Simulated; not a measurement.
# Stability checks on a candidate for AgPb2

The structure comes from a generated guess, relaxed at this level; another structure or a mixture of phases may lie lower.

The calculation used an electronic-structure code, DFT PBE, scalar-relativistic, plane waves, PAW. The final run on the 3-atom cell used 420 eV, a Γ-centred 12×12×12 mesh, 0.10 eV smearing and no spin polarisation.

```cif
data_structure
_symmetry_space_group_name_H-M 'P 1'
_symmetry_Int_Tables_number 1
_cell_length_a 4.9882
_cell_length_b 4.9882
_cell_length_c 4.9882
_cell_angle_alpha 60.000
_cell_angle_beta 60.000
_cell_angle_gamma 60.000
_cell_volume 87.76
loop_
_atom_site_label
_atom_site_type_symbol
_atom_site_fract_x
_atom_site_fract_y
_atom_site_fract_z
_atom_site_occupancy
Ag1 Ag 0.00000 0.00000 0.00000 1
Pb1 Pb 0.25000 0.25000 0.25000 1
Pb2 Pb 0.75000 0.75000 0.75000 1
```

Energies over the elements count from the elements' standard structures at the same level, with no fitted energy shifts.

Q: These tests were run: energy against the elements; phonons at Γ. What do they show?

A:

| test | result |
| --- | --- |
| energy against the elements | +0.09 eV/atom |
| phonons at Γ | lowest optical mode 57 cm⁻¹ |

It fails one test: energy against the elements. It may still be a metastable minimum.

Spin–orbit coupling, which can matter for Pb, is left out. The run for the phonons used a 12×12×12 k mesh and Fermi–Dirac smearing of 0.15 eV.

Wall-clock times, where recorded: PBE single point (3 atoms), 1.5 s; PBE cell relaxation (2 runs, 3 atoms), 7.5 to 44 s each; PBE phonon run, 2.3 min. They ran on one thread of Arm Neoverse V1. Launch command: `dft run input.yaml --threads 1 --pin off --max-ram 2048MiB --backend cpu --events-out ev --progress --plain --runs-dir out`. This isn't a like-for-like benchmark. The hosts were shared, and the program was a development build.
